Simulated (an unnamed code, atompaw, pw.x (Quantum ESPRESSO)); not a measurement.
Equation-of-state test of one PAW (atompaw) potential (bromine (Br))

atompaw 4.2.0.5 input, output lines left out:

```
Br 35
LDA-PW scalarrelativistic loggrid 1500 logderivrange -3 5 201
4 4 3 0 0 0
4 1 5
0 0 0
c
c
c
v
c
c
v
c
2
1.70 1.65 1.65 1.65
y
-0.5
n
y
-0.2
n
y
0.2
n
custom polynom vanderbiltortho sinc
3 1 troulliermartins
1.55
1.55
1.70
1.70
1.70
```

Crystal test: bcc Br in pw.x 7.5, no spin, 13³ k-points, Fermi–Dirac smearing 0.01 Ry, cutoffs 50/500 Ry. The reference is all-electron LAPW (unnamed code) with the same functional, mesh and smearing; V0 and B0 come from Birch–Murnaghan fits to the pressures at five volumes. Errors are pseudo minus all-electron; Δ is the rms difference of the E(V) curves that follow from these fits, minima aligned, over ±6 % about the mean V0. Mesh and smearing are coarse, so the numbers serve the comparison and aren't converged zero-temperature values; the lattice is a test structure that the element need not adopt.

| V (Å³/atom) | P all-electron (GPa) | P pseudo (GPa) |
| --- | --- | --- |
| 22.430 | 2.24 | -11266.51 |
| 23.020 | 0.85 | -11048.80 |
| 23.610 | -0.34 | -10789.19 |
| 24.200 | -1.36 | -10550.17 |
| 24.791 | -2.23 | -10291.46 |

All-electron: a0 = 3.605 Å (V0 = 23.43 Å³/atom), B0 = 45.9 GPa.

Pseudopotential: converged, but broken (pressure over 100 GPa off). The pressure does not cross zero within the volumes sampled, so no fit is given. The pseudo pressure rises with volume over the whole range, a mechanical instability. Note: ghost state, extra bound levels that the all-electron valence spectrum of the same l lacks: s at -799.6 eV. A true bound ghost makes a file unfit for plane-wave use. The logarithmic derivative shows an extra or strongly shifted pseudo pole above the reference energy (p near 0.94 Ry). A pressure error of this size marks a broken potential; the numbers have no physical meaning.

Problem. At the middle volume, how do free energy and pressure move when the wave cutoff is lowered (ecutrho held at 500 Ry)?

Solution.

| cutoff (Ry) | shift of F (meV/atom) | shift of P (GPa) |
| --- | --- | --- |
| 22 | +1748754.9 | -13553.21 |
| 30 | +413486.6 | +2808.47 |
| 40 | +291570.2 | +9171.02 |

The run at the middle volume (84 k-points, 18 iterations) took about 27 s on one core of a shared host (Intel(R) Xeon(R) Platinum 8375C CPU @ 2.90GHz, 128 threads, 992 GiB, load 78).
